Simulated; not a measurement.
**Rb2Te (antifluorite type): the dielectric function from several functionals**

Aim: the dielectric function of Rb2Te (antifluorite type) in the independent-particle picture, and how it depends on the functional and on the gap. The runs, in order: HSE06 for the gap; optics with PBE on 4×4×4; optics with r2SCAN on 4×4×4; optics with PBE and scissors to the HSE06 gap on 4×4×4; optics with PBE with spin-orbit coupling on 4×4×4.

Program: an electronic-structure code. Level of theory: plane waves, PAW; no local fields, no excitons. These are calculated values, not measurements.

**1. Starting point**

Symmetry: Fm-3m, No. 225, cubic system. Conventional cell: a = 8.552 Å, b = 8.552 Å, c = 8.552 Å, α = 90.00°, β = 90.00°, γ = 90.00°. Around Te (site symmetry m-3m) lie 8 Rb at 3.70 Å. Rb (site symmetry -43m) has 4 Te at 3.70 Å in its first shell of neighbours.

Coordinates:

```cif
data_structure
_symmetry_space_group_name_H-M 'P 1'
_symmetry_Int_Tables_number 1
_cell_length_a 6.0474
_cell_length_b 6.0474
_cell_length_c 6.0474
_cell_angle_alpha 60.000
_cell_angle_beta 60.000
_cell_angle_gamma 60.000
_cell_volume 156.38
loop_
_atom_site_label
_atom_site_type_symbol
_atom_site_fract_x
_atom_site_fract_y
_atom_site_fract_z
_atom_site_occupancy
Te1 Te 0.00000 0.00000 0.00000 1
Rb1 Rb 0.25000 0.25000 0.25000 1
Rb2 Rb 0.75000 0.75000 0.75000 1
```

The cell was relaxed beforehand with r2SCAN; those runs aren't shown. Spin-orbit coupling, which matters for Te, is in the runs so named alone.

**2. A hybrid for the gap**

input.yaml reads:

```yaml
crystal:
  lattice:
    - [0.0, 4.2761695794, 4.2761695794]
    - [4.2761695794, 0.0, 4.2761695794]
    - [4.2761695794, 4.2761695794, 0.0]
  atoms:
    - { symbol: Te, position: [0.0, 0.0, 0.0] }
    - { symbol: Rb, position: [0.25, 0.25, 0.25] }
    - { symbol: Rb, position: [0.75, 0.75, 0.75] }
kpoints:
  mp_grid: { grid: [4, 4, 4] }
  band_path:
    path:
      - [0.0, 0.0, 0.0]
      - [0.5, 0.0, 0.5]
      - [0.625, 0.25, 0.625]
      - [0.375, 0.375, 0.75]
      - [0.5, 0.5, 0.5]
      - [0.5, 0.25, 0.75]
      - [0.0, 0.5, 0.5]
    npoints: 1
hamiltonian:
  xc: hse06
scf:
  occupations: { method: fixed }
  n_extra_bands: 4
output:
  forces: true
  stress: true
  eigenvalues: true
```

On the command line:

```bash
dft run input.yaml --threads 4 --pin off --max-ram 3686MiB --backend cpu --events-out ev --progress --plain --runs-dir out
```

Standard output (excerpt; [...] marks lines left out):

```text
Warning: output.stress: scf.convergence.dr2_threshold = 1e-7 eV (the SCF's general default) is looser than the 3e-10 eV advised for a printed stress (1e-10 eV for each atom of the cell: 3). What an SCF threshold leaves in a stress goes as its square root, and in the free energy as the [...]
Warning: output.stress: scf.exx.energy_threshold = 1e-6 eV is looser than the 3e-8 eV advised for a stress under a hybrid functional (1e-8 eV for each atom of the cell: 3). Every SCF of the exchange loop can meet its threshold on dr2 while the loop round them stops early: no threshold on [...]
Warning: RAYON_NUM_THREADS=4 ignored (pool sized by the plan → 4); use --threads N
scf.n_extra_bands = 4 over 17 filled bands (N_el = 34.0): the run solves 21 bands
[...]
Pseudopotentials: kind: paw
Pseudopotential: Te, paw, valence charge 16, recommended cutoff 420 eV (normal), Te.paw
Pseudopotential: Rb, paw, valence charge 9, recommended cutoff 420 eV (normal), Rb.paw
Functional definition: HSE06
[...]
hybrid outer 2: dexx = +1.076e-7 eV, tail = 3.74e-9 eV, Δε = 1.02e-3 eV (about 2.78e-5 eV left of the loop's levels)
NSCF: frozen V_eff on 7 k-points
hybrid SCF converged: 2 outer / 11 inner (+2 warm-up), last move |dexx| = 1.08e-7 eV, tail = 3.74e-9 eV
Stability not checked: this state was not tested for a lower state beside it, because the functional holds exact exchange (a hybrid, or Hartree-Fock), whose exchange loop this test does not read (fock_operator; see scf.lower_state_search)
Free energy (F): -13527.323592 eV
Frozen-core exchange: fock
[...]
E sigma→0 (E₀):  -13527.323592 eV
Fermi energy:    2.275834 eV
[...]
--- Forces (eV/Å), atoms counted from 1 ---
  atom   1  Te     0.00000000    -0.00000000    -0.00000000
  atom   2  Rb    -0.00000000     0.00000000    -0.00000000
  atom   3  Rb    -0.00000000    -0.00000000    -0.00000000
[...]
--- Stress (GPa, compression-positive) ---
        0.017866       0.000000      -0.000000
        0.000000       0.017866      -0.000000
        0.000000       0.000000       0.017866
  P = ⅓ Tr σ = 0.0179 GPa (0.179 kbar)
--- Band table (eV; the first three rows and the last of 8) ---
[... band rows left out ...]
[...]
```

It took 45 s on 4 threads of Arm Neoverse V1, shared host; peak memory 1.7 GiB.

HSE06 puts the least direct gap over the mesh and the named points at 2.856 eV, and the least gap at 2.661 eV.

**3. Optics, PBE**

input.yaml reads:

```yaml
crystal:
  lattice:
    - [0.0, 4.2761695794, 4.2761695794]
    - [4.2761695794, 0.0, 4.2761695794]
    - [4.2761695794, 4.2761695794, 0.0]
  atoms:
    - { symbol: Te, position: [0.0, 0.0, 0.0] }
    - { symbol: Rb, position: [0.25, 0.25, 0.25] }
    - { symbol: Rb, position: [0.75, 0.75, 0.75] }
kpoints:
  mp_grid: { grid: [4, 4, 4] }
hamiltonian:
  xc: pbe
scf:
  occupations: { method: fixed }
output:
  optics:
    e_range: [0, 14]
    de: 0.05
    sigma: 0.1
    bands: { spectra_wanted_up_to: 14 }
```

On the command line:

```bash
dft run input.yaml --threads 4 --pin off --max-ram 3686MiB --backend cpu --events-out ev --progress --plain --runs-dir out
```

Standard output:

```text
Warning: RAYON_NUM_THREADS=4 ignored (pool sized by the plan → 4); use --threads N
Engine: dft, aarch64-unknown-linux-gnu
[... 3 set-up lines as earlier in the session ...]
Functional definition: PBE
  parameter kappa = 0.804
  parameter beta = 0.06672455060314922
  exchange = pbe_x(kappa = kappa, mu = beta*pi^2/3)
  correlation = pbe_c(beta = beta)
Crystal: 3 atoms, lattice volume = 156.385 Å³
Basis set: ecut = 420 eV, 3119 PW (Γ)
Bands: 21, of which v1, the nominal top of the filled ones, is band 17 counted from 1 (16 counted from 0)
Symmetry: 48 space group operations
Space group: Fm-3m (ITA 225), of the structure as read, at distance tolerance 5.4e-5 Å
k-points: 8 of 64
Non-local potential: Te, projectors of the file, l = 0: 2, l = 1: 2, l = 2: 2, l = 3: 2
Non-local potential: Rb, projectors of the file, l = 0: 3, l = 1: 2, l = 2: 2
PAW form: soft (Blöchl's): semilocal exchange-correlation on the pseudo side does not see the compensation charge
PAW one-centre angular grid: Te, 590 points (default); XC on 64 Gauss nodes
PAW one-centre angular grid: Rb, 110 points (default); XC on 64 Gauss nodes
Initial density: superposition of atomic densities (neutral atoms: chi_scale 0, normalization atom), corrected by the library's trained network
Initial wavefunctions: pseudopotential atomic-orbital guess
Functional: x = pbe(κ = 0.804, μ = 0.2195149727645171), c = pbe(β = 0.06672455060314922)
SCF iter   1: F=—  HF=-13517.685795 eV  |F-HF|=—  |Δ(HF+E_count)|=         —  Δρ=2.33e-4  dr2=9.56e-5  ethr=1.77e-3  ⟨swp⟩=5.9  Hψ=703  notcnv=0  defer=13
preconditioner: auto → Resta (q_TF=auto, 2.116 Å⁻¹)  ε∞=2.3  [insulator: Δε(μ)=1.911 eV  Ē_g=11.628 eV  n_scr=26 (ndim 8)  ℏωp=13.3 eV  f_vac=0.188  ε∞_Penn≈2.3]
SCF iter   2: F=—  HF=-13517.686443 eV  |F-HF|=—  |Δ(HF+E_count)|=   6.48e-4  Δρ=1.39e-4  dr2=2.55e-5  ethr=2.81e-7  ⟨swp⟩=3.6  Hψ=512  notcnv=0  defer=13
SCF iter   3: F=—  HF=-13517.686627 eV  |F-HF|=—  |Δ(HF+E_count)|=   1.84e-4  Δρ=4.14e-5  dr2=5.20e-6  ethr=7.49e-8  ⟨swp⟩=2.0  Hψ=267  notcnv=0  defer=13
SCF iter   4: F=—  HF=-13517.686658 eV  |F-HF|=—  |Δ(HF+E_count)|=   3.12e-5  Δρ=1.38e-5  dr2=1.67e-7  ethr=1.53e-8  ⟨swp⟩=2.0  Hψ=262  notcnv=0  defer=13
SCF iter   5: F=—  HF=-13517.686716 eV  |F-HF|=—  |Δ(HF+E_count)|=   5.81e-5  Δρ=6.13e-6  dr2=2.81e-8  ethr=4.92e-10  ⟨swp⟩=2.1  Hψ=243  notcnv=0  defer=4
SCF iter   6: F=—  HF=-13517.686717 eV  |F-HF|=—  |Δ(HF+E_count)|=   1.86e-7  Δρ=5.17e-7  dr2=4.50e-10  ethr=8.26e-11  ⟨swp⟩=2.0  Hψ=248  notcnv=0  defer=4
SCF iter   7: F=—  HF=-13517.686717 eV  |F-HF|=—  |Δ(HF+E_count)|=   4.58e-9  Δρ=1.81e-7  dr2=4.29e-11  ethr=1.32e-12  ⟨swp⟩=2.6  Hψ=301  notcnv=0  defer=4
SCF iter   8: F=-13517.686717 eV  HF=-13517.686717 eV  |F-HF|=2.55e-11  |Δ(HF+E_count)|=  4.37e-10  Δρ=2.60e-8  dr2=2.28e-12  ethr=1.00e-12  ⟨swp⟩=7.8  Hψ=749  notcnv=0
SCF 1 converged in 8 iterations: F = -13517.686717 eV  dr2 = 2.28e-12
NSCF: frozen V_eff on 8 k-points
Optics k sum: 0 of 8 k-points
[...]
NSCF: frozen V_eff on 1 k-points
output.optics: what the bands over the 60 summed would add to eps1, eps2 and the energy-loss function is held between a lower and an upper bound (6 Lanczos steps). eps1, eps2 and their loss function (loss_summed_bands) are given on every row as the summed bands alone make them. Along an axis, on a row where the two bounds hold the loss function to about 1 % of the greater of itself and 0.5 % of |1/eps|, its cell (loss_completed) is given, with the completed eps1 and eps2 that it is formed of (a cell that is left empty reads nan in the table and null in the record). The two bounds hold it so along every axis on all 281 rows up to 14.000 eV. The run works to bound the rows up to 14.000 eV and no higher ones: a peak of the loss function over that energy may be left empty with no warning. To have the run work for it, set output.optics.bands.spectra_wanted_up_to to a higher energy. perfect_screening_sum, loss_f_sum_n_eff and, beside carriers, perfect_screening_limit are those of loss_summed_bands: over the bounded function the two sums would run over rows that are not all bounded, and lack what the bands left out lay past the top of the energy grid. Bounded is said of the bands left out alone, which are those that the basis at basis.ecutwfc holds: it says nothing of that cutoff, of the k-point mesh, of what the sum inside its cells errs by (eps2_relative_error), of the factors of all_electron_strengths, nor of how far the SCF is converged. The bands left out are taken at the k-points, and what their mean over the points' cells stands off that by is in neither bound: the run's estimate of it, which the test of a row counts in, is 0.02 % of |eps| at the most among the values given; where the mean stood off by over 0.5 % the points' spread read 0.1 to 3 times that
SCF converged after 8 iterations
Free energy (F): -13517.686717 eV
Harris-Foulkes:  -13517.686717 eV  (|F-HF|=2.55e-11)
Internal energy: -13517.686717 eV  (E = F + TS)
E sigma→0 (E₀):  -13517.686717 eV
Fermi energy:    2.816613 eV
--- Per-component energies (eV) ---
  E_band       = -497.840486
  E_kinetic    = 566.268634
  E_local      = -3102.249571  (includes V_loc(G=0)·N_el)
  E_nonlocal   = 36.617234
  E_hartree    = 1417.862846
  E_xc         = -386.257771
  E_vxc        = -379.017534  (∫ρ·V_xc dr)
  E_paw        = -9899.054196  (= ΣΔE_a)
  E_vpaw       = -455.184697  (= ΣTr[D̂ρ^β])
  E_aug_tail   = -0.000200  (compensation charges beyond the density's cutoff)
  E_ewald      = -2150.873692
  E_smearing   = -0.000000  (= −TS)
  E_closure    = 0.000000  (closes the sum)
  Σ components = -13517.686717   (vs F -13517.686717, Δ=0.00e0)
--- Band table (eV; the first three rows and the last of 8) ---
  k-point 0: bands = ["-31.4359", "-31.4359", "-31.4359", "-31.4324", "-31.4324", "-23.6478", "-23.6112", "-7.8366", "-7.8366", "-7.8366", "-7.6614", "-7.6614", "-7.6614", "-5.7150", "2.6158", "2.6158", "2.6158", "4.7314", "7.2042", "7.2042", "9.1951"]
  k-point 1: bands = ["-31.4359", "-31.4359", "-31.4359", "-31.4324", "-31.4324", "-23.6422", "-23.6164", "-7.8333", "-7.8141", "-7.8141", "-7.7315", "-7.6899", "-7.6899", "-5.6174", "2.3529", "2.6766", "2.6766", "5.6646", "7.3069", "7.3069", "8.1489"]
  k-point 2: bands = ["-31.4359", "-31.4359", "-31.4359", "-31.4324", "-31.4324", "-23.6292", "-23.6291", "-7.8568", "-7.7673", "-7.7601", "-7.7601", "-7.7497", "-7.7497", "-5.5290", "2.2355", "2.7387", "2.7387", "6.6014", "6.9586", "7.5139", "7.5139"]
  k-point 7: bands = ["-31.4359", "-31.4359", "-31.4359", "-31.4324", "-31.4324", "-23.6290", "-23.6290", "-7.9992", "-7.9009", "-7.7606", "-7.7606", "-7.6224", "-7.6205", "-5.4860", "2.4215", "2.4215", "2.8077", "6.0083", "7.3822", "7.3822", "8.2313"]
```

Run time: 7.1 s. Hardware: 4 threads of Arm Neoverse V1, shared host; peak memory 0.82 GiB.

From the head of optics.tsv:

```
# eps_inf(xx yy zz) = 4.001360 4.001360 4.001360
# eps_inf_bands = all
# eps_inf_summed_bands(xx yy zz) = 3.971968 3.971968 3.971968
# eps_inf_completed(xx yy zz) = 4.001360 4.001360 4.001360
# eps2_relative_error = 0.0034
# eps_inf_relative_error = 0.0039
# f_sum_n_eff(xx yy zz) = 23.746575 23.746575 23.746575 of n_electrons = 34.000000
# n_bands = 60
# n_bands_set_by = photon_energy
# valid_up_to_ev = 19.654355
# least_direct_gap_ev = 2.115554e0 at k(fractional) = 0.000000 0.000000 0.000000, k_point = 0, channel = 0, bands = 16 17 (counted from 0)
```

The dielectric function from optics.tsv (isotropic), one row in 9 (narrow peaks fall between the rows):

```csv
E (eV),ε₂ xx,ε₁ xx
1.90,0.00,4.86
2.35,0.95,5.52
2.80,1.44,5.59
3.25,2.77,6.30
3.70,5.03,5.39
4.15,4.74,6.66
4.60,4.65,2.65
5.05,4.44,-0.34
5.50,1.81,-0.63
5.95,1.88,1.05
6.40,2.51,1.16
6.85,4.21,0.18
7.30,2.95,-1.15
7.75,0.48,-0.25
8.20,0.72,0.21
8.65,0.77,0.39
9.10,0.61,0.73
9.55,0.69,0.84
10.00,0.77,0.88
10.45,0.76,0.77
10.90,0.78,0.54
11.35,0.48,0.61
11.80,0.34,0.74
12.25,0.25,0.95
12.70,0.19,1.11
13.15,0.22,1.32
13.60,0.20,1.64
```

Tallest peaks of ε₂: 5.5 at 3.75 eV, 8.9 at 4.30 eV, 6.3 at 4.75 eV.

**4. Optics, r2SCAN**

input.yaml, as its differences from that of step 3:

```diff
@@ -12,3 +12,3 @@
 hamiltonian:
-  xc: pbe
+  xc: r2scan
 scf:
```

On the command line:

```bash
dft run input.yaml --threads 4 --pin off --max-ram 3686MiB --backend cpu --events-out ev --progress --plain --runs-dir out
```

Standard output:

```text
Warning: RAYON_NUM_THREADS=4 ignored (pool sized by the plan → 4); use --threads N
[... 2 set-up lines as earlier in the session ...]
Pseudopotential: Te, paw, valence charge 16, recommended cutoff 500 eV (meta_gga), Te.paw
Pseudopotential: Rb, paw, valence charge 9, recommended cutoff 500 eV (meta_gga), Rb.paw
Functional definition: r2SCAN
  parameter k0 = 0.174
  parameter k1 = 0.065
  parameter a1 = 4.9479
  exchange = r2scan_x(k0 = k0, k1 = k1, a1 = a1)
  correlation = r2scan_c
Crystal: 3 atoms, lattice volume = 156.385 Å³
Basis set: ecut = 500 eV, 3943 PW (Γ), exchange–correlation on 180×180×180 points (64 copies of the dense FFT grid, shifted against one another)
Bands: 21, of which v1, the nominal top of the filled ones, is band 17 counted from 1 (16 counted from 0)
[... 2 set-up lines as earlier in the session ...]
k-points: 8 of 64
[... 3 set-up lines as earlier in the session ...]
PAW frozen core: Te, regenerated for the run's functional (the file was generated under x = pbe(κ = 0.804, μ = 0.2195149727645171), c = pbe(β = 0.06672455060314922))
PAW frozen core: Rb, regenerated for the run's functional (the file was generated under x = pbe(κ = 0.804, μ = 0.2195149727645171), c = pbe(β = 0.06672455060314922))
PAW one-centre angular grid: Te, 590 points (default); XC on 160 Gauss nodes
PAW one-centre angular grid: Rb, 302 points (default); XC on 160 Gauss nodes
[... 2 set-up lines as earlier in the session ...]
Functional: x = r2scan, c = r2scan; τ floored in thin density (d = 2e-4 eV/Å³)
SCF iter   1: F=—  HF=-13554.416705 eV  |F-HF|=—  |Δ(HF+E_count)|=         —  Δρ=2.60e-3  dr2=7.78e-3  dr2_τ=2.10e-3  ethr=1.77e-3  ⟨swp⟩=5.0  Hψ=697  notcnv=0  defer=7
preconditioner: auto → Resta (q_TF=auto, 2.116 Å⁻¹)  ε∞=2.2  [insulator: Δε(μ)=2.387 eV  Ē_g=12.324 eV  n_scr=26 (ndim 8)  ℏωp=13.3 eV  f_vac=0.187  ε∞_Penn≈2.2]
SCF iter   2: F=—  HF=-13554.437750 eV  |F-HF|=—  |Δ(HF+E_count)|=   2.10e-2  Δρ=1.68e-3  dr2=2.10e-3  dr2_τ=1.59e-4  ethr=2.29e-5  ⟨swp⟩=4.0  Hψ=398  notcnv=0  defer=13
SCF iter   3: F=—  HF=-13554.438393 eV  |F-HF|=—  |Δ(HF+E_count)|=   6.43e-4  Δρ=2.92e-4  dr2=1.39e-4  dr2_τ=4.78e-5  ethr=6.17e-6  ⟨swp⟩=3.0  Hψ=334  notcnv=0  defer=13
SCF iter   4: F=—  HF=-13554.438368 eV  |F-HF|=—  |Δ(HF+E_count)|=   2.52e-5  Δρ=1.09e-4  dr2=1.33e-5  dr2_τ=2.83e-6  ethr=4.08e-7  ⟨swp⟩=2.0  Hψ=321  notcnv=0  defer=13
SCF iter   5: F=—  HF=-13554.438368 eV  |F-HF|=—  |Δ(HF+E_count)|=   1.25e-7  Δρ=4.14e-5  dr2=1.53e-6  dr2_τ=9.14e-7  ethr=3.92e-8  ⟨swp⟩=2.0  Hψ=319  notcnv=0  defer=13
SCF iter   6: F=—  HF=-13554.438309 eV  |F-HF|=—  |Δ(HF+E_count)|=   5.82e-5  Δρ=6.39e-6  dr2=5.76e-8  dr2_τ=3.59e-9  ethr=4.50e-9  ⟨swp⟩=2.0  Hψ=304  notcnv=0  defer=1
SCF iter   7: F=—  HF=-13554.438309 eV  |F-HF|=—  |Δ(HF+E_count)|=   5.51e-8  Δρ=1.59e-6  dr2=3.15e-9  dr2_τ=1.65e-9  ethr=1.69e-10  ⟨swp⟩=2.0  Hψ=304  notcnv=0  defer=1
SCF iter   8: F=—  HF=-13554.438309 eV  |F-HF|=—  |Δ(HF+E_count)|=   2.96e-9  Δρ=5.38e-7  dr2=2.17e-10  dr2_τ=2.35e-10  ethr=9.26e-12  ⟨swp⟩=2.0  Hψ=304  notcnv=0  defer=1
SCF iter   9: F=—  HF=-13554.438309 eV  |F-HF|=—  |Δ(HF+E_count)|=  2.66e-10  Δρ=1.80e-7  dr2=2.35e-11  dr2_τ=2.69e-12  ethr=1.00e-12  ⟨swp⟩=2.8  Hψ=299  notcnv=0  defer=1
SCF iter  10: F=-13554.438309 eV  HF=-13554.438309 eV  |F-HF|=3.64e-12  |Δ(HF+E_count)|=  3.64e-12  Δρ=1.74e-8  dr2=3.15e-13  dr2_τ=1.18e-14  ethr=1.00e-12  ⟨swp⟩=6.6  Hψ=715  notcnv=0
SCF 1 converged in 10 iterations: F = -13554.438309 eV  dr2 = 3.15e-13
NSCF: frozen V_eff on 8 k-points
Optics k sum: 0 of 8 k-points
[...]
NSCF: frozen V_eff on 1 k-points
output.optics: what the bands over the 60 summed would add to eps1, eps2 and the energy-loss function is held between a lower and an upper bound (6 Lanczos steps). eps1, eps2 and their loss function (loss_summed_bands) are given on every row as the summed bands alone make them. Along an axis, on a row where the two bounds hold the loss function to about 1 % of the greater of itself and 0.5 % of |1/eps|, its cell (loss_completed) is given, with the completed eps1 and eps2 that it is formed of (a cell that is left empty reads nan in the table and null in the record). The two bounds hold it so along every axis on all 281 rows up to 14.000 eV. The run works to bound the rows up to 14.000 eV and no higher ones: a peak of the loss function over that energy may be left empty with no warning. To have the run work for it, set output.optics.bands.spectra_wanted_up_to to a higher energy. perfect_screening_sum, loss_f_sum_n_eff and, beside carriers, perfect_screening_limit are those of loss_summed_bands: over the bounded function the two sums would run over rows that are not all bounded, and lack what the bands left out lay past the top of the energy grid. Bounded is said of the bands left out alone, which are those that the basis at basis.ecutwfc holds: it says nothing of that cutoff, of the k-point mesh, of what the sum inside its cells errs by (eps2_relative_error), of the factors of all_electron_strengths, nor of how far the SCF is converged. The bands left out are taken at the k-points, and what their mean over the points' cells stands off that by is in neither bound: the run's estimate of it, which the test of a row counts in, is 0.03 % of |eps| at the most among the values given; where the mean stood off by over 0.5 % the points' spread read 0.1 to 3 times that
SCF converged after 10 iterations
Free energy (F): -13554.438309 eV
Harris-Foulkes:  -13554.438309 eV  (|F-HF|=3.64e-12)
Internal energy: -13554.438309 eV  (E = F + TS)
E sigma→0 (E₀):  -13554.438309 eV
Fermi energy:    2.575817 eV
--- Per-component energies (eV) ---
  E_band       = -521.636558
  E_kinetic    = 567.096567
  E_local      = -3101.802410  (includes V_loc(G=0)·N_el)
  E_nonlocal   = 34.433941
  E_hartree    = 1418.823702
  E_xc         = -365.299335
  E_vxc        = -414.554374  (∫ρ·V_xc dr)
  E_paw        = -9956.808045  (= ΣΔE_a)
  E_vpaw       = -467.874456  (= ΣTr[D̂ρ^β])
  E_aug_tail   = -0.000037  (compensation charges beyond the density's cutoff)
  E_vtau       = 23.416806  (kinetic-family band-sum trace: ∫τ·v_τ [+ j·A + Jᵃ·Aᵃ] dr)
  E_ewald      = -2150.873692
  E_core_change = -0.008999  (= ΣΔE_core)
  E_smearing   = -0.000000  (= −TS)
  E_closure    = -0.000000  (closes the sum)
  Σ components = -13554.438309   (vs F -13554.438309, Δ=0.00e0)
--- Band table (eV; the first three rows and the last of 8) ---
  k-point 0: bands = ["-32.3760", "-32.3760", "-32.3760", "-32.3718", "-32.3718", "-24.8260", "-24.7892", "-8.4466", "-8.4466", "-8.4466", "-8.2761", "-8.2761", "-8.2761", "-6.2036", "2.3792", "2.3792", "2.3792", "4.8677", "7.3988", "7.3988", "9.4078"]
  k-point 1: bands = ["-32.3761", "-32.3760", "-32.3760", "-32.3718", "-32.3718", "-24.8204", "-24.7944", "-8.4450", "-8.4247", "-8.4247", "-8.3460", "-8.3039", "-8.3039", "-6.1032", "2.1366", "2.4397", "2.4397", "5.7817", "7.4764", "7.4764", "8.2942"]
  k-point 2: bands = ["-32.3761", "-32.3760", "-32.3760", "-32.3718", "-32.3718", "-24.8072", "-24.8071", "-8.4726", "-8.3795", "-8.3729", "-8.3729", "-8.3617", "-8.3617", "-6.0117", "2.0170", "2.5013", "2.5013", "6.9075", "6.9079", "7.6524", "7.6524"]
  k-point 7: bands = ["-32.3761", "-32.3761", "-32.3760", "-32.3718", "-32.3718", "-24.8070", "-24.8070", "-8.6140", "-8.5110", "-8.3731", "-8.3731", "-8.2376", "-8.2357", "-5.9662", "2.2067", "2.2067", "2.5653", "5.9398", "7.6746", "7.6746", "8.3716"]
```

Wall time 15 s (4 threads of Arm Neoverse V1, shared host); peak memory 1.2 GiB.

optics.tsv begins:

```
# eps_inf(xx yy zz) = 3.607306 3.607306 3.607306
# eps_inf_bands = all
# eps_inf_summed_bands(xx yy zz) = 3.579295 3.579295 3.579295
# eps_inf_completed(xx yy zz) = 3.607306 3.607306 3.607306
# eps2_relative_error = 0.0033
# eps_inf_relative_error = 0.0040
# f_sum_n_eff(xx yy zz) = 25.002290 25.002290 25.002290 of n_electrons = 34.000000
# n_bands = 60
# n_bands_set_by = photon_energy
# valid_up_to_ev = 20.700126
# least_direct_gap_ev = 2.488488e0 at k(fractional) = 0.000000 0.000000 0.000000, k_point = 0, channel = 0, bands = 16 17 (counted from 0)
```

The dielectric function from optics.tsv (isotropic), one row in 15 (narrow peaks fall between the rows):

```tsv
E (eV)	ε₂ xx	ε₁ xx
2.25	0.00	4.46
3.00	1.14	5.25
3.75	4.03	5.13
4.50	1.11	6.29
5.25	5.40	0.75
6.00	1.47	-0.46
6.75	2.19	1.46
7.50	3.51	-0.24
8.25	0.47	-0.63
9.00	0.74	0.39
9.75	0.62	0.75
10.50	0.71	1.02
11.25	0.91	0.83
12.00	0.51	0.57
12.75	0.22	0.83
13.50	0.18	1.14
```

Tallest peaks of ε₂: 5.6 at 3.90 eV, 7.7 at 4.80 eV, 5.7 at 5.10 eV.

[end of part 1 of 2]
